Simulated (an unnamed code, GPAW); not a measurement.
# InGa3P4 with GLLB-SC from a Python script

These are simulated results from GPAW 26.7.0, not measurements. The cell was built from a prototype and was relaxed with r2SCAN in plane waves (unnamed code). It may be hypothetical. All runs are without spin polarisation.

Space group P-43m (No. 215), cubic; a = 5.566 Å in the conventional setting, 21.56 Å³ an atom. Ga has 4 P at 2.38 Å; P has 3 Ga at 2.38 Å and 1 In at 2.51 Å; In has 4 P at 2.51 Å.

GLLB-SC is a model potential. Its fundamental gap is the Kohn-Sham gap plus a derivative discontinuity, which the script evaluates at the band edges among the listed k points. Its total energy isn't variational and serves nothing here.

run.py reads:

```python
import json
from ase import Atoms
from gpaw import GPAW, PW, FermiDirac

atoms = Atoms(['Ga', 'P', 'Ga', 'P', 'Ga', 'P', 'In', 'P'],
              cell=[[5.56646615, 0.0, 0.0], [0.0, 5.56646615, 0.0], [0.0, 0.0, 5.56646615]],
              scaled_positions=[[0.5, 0.0, 0.0], [0.760224476, 0.239775524, 0.239775524], [0.0, 0.5, 0.0], [0.239775524, 0.760224476, 0.239775524], [0.0, 0.0, 0.5], [0.239775524, 0.239775524, 0.760224476], [0.5, 0.5, 0.5], [0.760224476, 0.760224476, 0.760224476]],
              pbc=True)
calc = GPAW(mode=PW(400), xc='GLLBSC', kpts={'size': (4, 4, 4), 'gamma': True},
            occupations=FermiDirac(0.02), maxiter=100, legacy_gpaw=True, txt='gpaw.txt')
atoms.calc = calc
res = {'energy': atoms.get_potential_energy(force_consistent=True)}
res['electrons'] = calc.get_number_of_electrons()
res['k'] = calc.get_ibz_k_points().tolist()
res['levels'] = [calc.get_eigenvalues(kpt=i).tolist() for i in range(len(res['k']))]
points = [[0.0, 0.0, 0.0], [0.0, 0.5, 0.0], [0.5, 0.5, 0.0], [0.5, 0.5, 0.5]]
bands = calc.fixed_density(kpts=points, symmetry='off', nbands=round(res['electrons']) // 2 + 6, convergence={'bands': -2}, txt='bands.txt')
res['points'] = [bands.get_eigenvalues(kpt=i).tolist() for i in range(len(points))]
homo, lumo = bands.get_homo_lumo()
potential = calc.hamiltonian.xc.response.calculate_discontinuity_potential(homo, lumo)
res['discontinuity'] = bands.hamiltonian.xc.response.calculate_discontinuity(potential)
json.dump(res, open('results.json', 'w'))
print('free energy (eV):', round(res['energy'], 5))
```

Command: `python run.py`.

The log gpaw.txt, trimmed of paths, versions and times, then the last line on the terminal. An iter line gives the energy in eV and the logarithms of the changes of orbitals (plane waves alone) and density (c: converged):

```
___ ___ ___ _ _ _
 |   |   |_  | | | |

 | | | | | . | | | |

 |__ |  _|___|_____|  26.7.0
 |___|_|

Input parameters:
  kpts: {gamma: True,
         size: (4, 4, 4)}
  maxiter: 100
  mode: {ecut: 400.0,
         name: pw}
  occupations: {fixmagmom: False,
                name: fermi-dirac,
                width: 0.02}
  xc: GLLBSC

System changes: positions, numbers, cell, pbc, initial_charges, initial_magmoms

Initialize ...

species:
  Ga:
    name:    Gallium
    Z:       31.0
    valence: 3
    core:    28
    charge:  0.0  # [|e|]
    compensation charges:
      type: gauss
      rc: 0.37  # [Å]
      lmax: 2
    cutoffs:
      filter: 2.06  # [Å]
      core: 4.02  # [Å]
    projectors
    | kind |    occ | energy [eV] | rcut [Å] |

    |------|--------|-------------|----------|

    |   4s |  2.000 |      -9.380 |    1.164 |

    |   4p |  1.000 |      -3.146 |    1.164 |

    |    s |        |      17.831 |    1.164 |

    |    p |        |      24.065 |    1.164 |

    |    d |        |       0.000 |    1.164 |

    Using partial waves for Ga as LCAO basis

  P:
    name:    Phosphorus
    Z:       15.0
    valence: 5
    core:    10
    charge:  0.0  # [|e|]
    compensation charges:
      type: gauss
      rc: 0.30  # [Å]
      lmax: 2
    cutoffs:
      filter: 1.69  # [Å]
      core: 1.81  # [Å]
    projectors
    | kind |    occ | energy [eV] | rcut [Å] |

    |------|--------|-------------|----------|

    |   3s |  2.000 |     -16.108 |    0.953 |

    |   3p |  3.000 |      -7.835 |    0.953 |

    |    s |        |      11.103 |    0.953 |

    |    p |        |      19.376 |    0.953 |

    |    d |        |       0.000 |    0.953 |

    Using partial waves for P as LCAO basis

  In:
    name:    Indium
    Z:       49.0
    valence: 13
    core:    36
    charge:  0.0  # [|e|]
    compensation charges:
      type: gauss
      rc: 0.36  # [Å]
      lmax: 2
    cutoffs:
      filter: 2.09  # [Å]
      core: 2.48  # [Å]
    projectors
    | kind |    occ | energy [eV] | rcut [Å] |

    |------|--------|-------------|----------|

    |   5s |  2.000 |      -8.515 |    1.185 |

    |   5p |  1.000 |      -2.998 |    1.244 |

    |   4d | 10.000 |     -19.723 |    1.148 |

    |    s |        |      18.697 |    1.185 |

    |    p |        |      24.213 |    1.244 |

    |    d |        |       7.489 |    1.148 |

    Using partial waves for In as LCAO basis

Reference energy: -355579.205494  # eV

Spin-paired calculation

Convergence criteria:
 Maximum [total energy] change in last 3 cyles: 0.0005 eV / valence electron
 Maximum integral of absolute [dens]ity change: 0.0001 electrons / valence electron
 Maximum integral of absolute [eigenst]ate change: 4e-08 eV^2 / valence electron
 Maximum number of scf [iter]ations: 100
 (Square brackets indicate name in SCF output, whereas a 'c' in
 the SCF output indicates the quantity has converged.)

Symmetries present (total): 24

  ( 1  0  0)  ( 1  0  0)  ( 1  0  0)  ( 1  0  0)  ( 0  1  0)  ( 0  1  0)
  ( 0  1  0)  ( 0  0  1)  ( 0  0 -1)  ( 0 -1  0)  ( 1  0  0)  ( 0  0  1)
  ( 0  0  1)  ( 0  1  0)  ( 0 -1  0)  ( 0  0 -1)  ( 0  0  1)  ( 1  0  0)

  ( 0  1  0)  ( 0  1  0)  ( 0  0  1)  ( 0  0  1)  ( 0  0  1)  ( 0  0  1)
[... 9 lines left out ...]
  ( 1  0  0)  ( 0  0  1)  ( 0  0 -1)  ( 0 -1  0)  ( 0  1  0)  ( 0  0  1)

64 k-points: 4 x 4 x 4 Monkhorst-Pack grid + [1/8,1/8,1/8]
10 k-points in the irreducible part of the Brillouin zone
       k-points in crystal coordinates                weights
   0:     0.00000000    0.00000000    0.00000000          1/64
   1:     0.25000000    0.00000000    0.00000000          6/64
   2:     0.25000000    0.25000000    0.00000000         12/64
   3:     0.25000000    0.25000000    0.25000000          8/64
   4:     0.50000000    0.00000000    0.00000000          3/64
   5:     0.50000000    0.25000000    0.00000000         12/64
   6:     0.50000000    0.25000000    0.25000000         12/64
   7:     0.50000000    0.50000000    0.00000000          3/64
   8:     0.50000000    0.50000000    0.25000000          6/64
   9:     0.50000000    0.50000000    0.50000000          1/64

Wave functions: Plane wave expansion
  Cutoff energy: 400.000 eV
  Number of coefficients (min, max): 3112, 3178
  Pulay-stress correction: 0.000000 eV/Ang^3 (de/decut=0.000000)
  Using FFTW library
  ScaLapack parameters: grid=1x1, blocksize=None
  Wavefunction extrapolation:
    Improved wavefunction reuse through dual PAW basis

Occupation numbers: Fermi-Dirac:
  width: 0.0200  # eV

Eigensolver
   Davidson(niter=2)

Densities:
  Coarse grid: 27*27*27 grid
  Fine grid: 54*54*54 grid
  Total Charge: 0.000000

Density mixing:
  Method: separate
  Backend: msr1
  Linear mixing parameter: 0.05
  old densities: 10
  Width of damping distribution: 1.1
  Damping of long wavelength oscillations: 20

Hamiltonian:
  XC and Coulomb potentials evaluated on a 54*54*54 grid
  Using the GLLBSC Exchange-Correlation functional
  External potential:
    NoExternalPotential

XC parameters: GLLBSC functional being used consists of
  -----------------------------------------------------------------------
  | Weight | Module     | Description                                   |

  -----------------------------------------------------------------------
  |  1.000 | SCREENING  | GGA_X_PBE_SOL with 2 nearest neighbor stencil |

  |  1.000 | RESPONSE   | eps=0.0500 eV                                 |

  |  1.000 | XC         | GGA_C_PBE_SOL with 2 nearest neighbor stencil |

  -----------------------------------------------------------------------

Total number of cores used: 1

Number of atoms: 8
Number of atomic orbitals: 37
Number of bands in calculation: 30
Number of valence electrons: 42
Bands to converge: occupied

... initialized

Initializing position-dependent things.

Density initialized from atomic densities
Creating initial wave functions:
  30 bands from LCAO basis set

    .-------------.
   /|             |

  / |         P   |

 *  |             |

 |  |P            |

 |  |    In       |

 Ga |  P          |

 |  .-------------.
 | Ga       P    /
 |/             /
 *------Ga-----*
Positions:
   0 Ga     2.783233    0.000000    0.000000    ( 0.0000,  0.0000,  0.0000)
   1 P      4.231764    1.334702    1.334702    ( 0.0000,  0.0000,  0.0000)
   2 Ga     0.000000    2.783233    0.000000    ( 0.0000,  0.0000,  0.0000)
   3 P      1.334702    4.231764    1.334702    ( 0.0000,  0.0000,  0.0000)
   4 Ga     0.000000    0.000000    2.783233    ( 0.0000,  0.0000,  0.0000)
   5 P      1.334702    1.334702    4.231764    ( 0.0000,  0.0000,  0.0000)
   6 In     2.783233    2.783233    2.783233    ( 0.0000,  0.0000,  0.0000)
   7 P      4.231764    4.231764    4.231764    ( 0.0000,  0.0000,  0.0000)

Unit cell:
           periodic     x           y           z      points  spacing
  1. axis:    yes    5.566466    0.000000    0.000000    27     0.2062
  2. axis:    yes    0.000000    5.566466    0.000000    27     0.2062
  3. axis:    yes    0.000000    0.000000    5.566466    27     0.2062

  Lengths:   5.566466   5.566466   5.566466
  Angles:   90.000000  90.000000  90.000000

Effective grid spacing dv^(1/3) = 0.2062

iter:   1   -39.356196
iter:   2   -39.589291   -1.16  -0.82
iter:   3   -38.137049   -1.41  -0.85
iter:   4   -38.205006   -1.76  -1.23
iter:   5   -38.209440   -2.58  -1.38
iter:   6   -38.223197c  -3.69  -1.73
iter:   7   -38.191155   -3.62  -1.85
iter:   8   -38.160162   -3.19  -1.90
iter:   9   -38.149214   -4.94  -2.65
iter:  10   -38.127842   -4.45  -2.68
iter:  11   -38.127448   -5.90  -3.50
iter:  12   -38.126081c  -6.63  -3.84
iter:  13   -38.126170c  -7.82c -4.07c

Converged after 13 iterations.

Energy contributions relative to reference atoms: (reference = -355579.205494)

Kinetic:       +125.199315
Potential:     -111.174061
External:        +0.000000
XC:             -52.908863
Entropy (-ST):   -0.000000
Local:           +0.757438
SIC:             +0.000000
--------------------------
Free energy:    -38.126170
Extrapolated:   -38.126170

GLLBSC response reference energy: 4.15040 eV (from HOMO)

Showing only first 2 kpts
 Kpt  Band  Eigenvalues  Occupancy
  0    19      4.15055    2.00000
  0    20      4.15055    2.00000
  0    21      5.64874    0.00000
  0    22      6.09886    0.00000

  1    19      3.60726    2.00000
  1    20      3.60726    2.00000
  1    21      6.08010    0.00000
  1    22      6.58836    0.00000

Fermi level: 4.78496

Gap: 1.498 eV
Transition (v -> c):
  (s=0, k=0, n=20, [0.00, 0.00, 0.00]) -> (s=0, k=0, n=21, [0.00, 0.00, 0.00])
No difference between direct/indirect transitions

free energy (eV): -38.12617
```

The gap in the log is over the mesh alone; results.json adds the listed points. GLLB-SC gives a gap of 2.07 eV (1.498 eV Kohn-Sham over the listed points plus 0.570 eV discontinuity). On the same cell, plane-wave PBE (unnamed code, 6×6×6 k points and the special points) gives a gap of 1.20 eV and r2SCAN a gap of 1.60 eV; on shared hosts these took about 17 and 34 core-seconds on the 8-atom cell. Semilocal gaps usually lie below measured ones.

The runs are scalar-relativistic, without spin-orbit coupling.
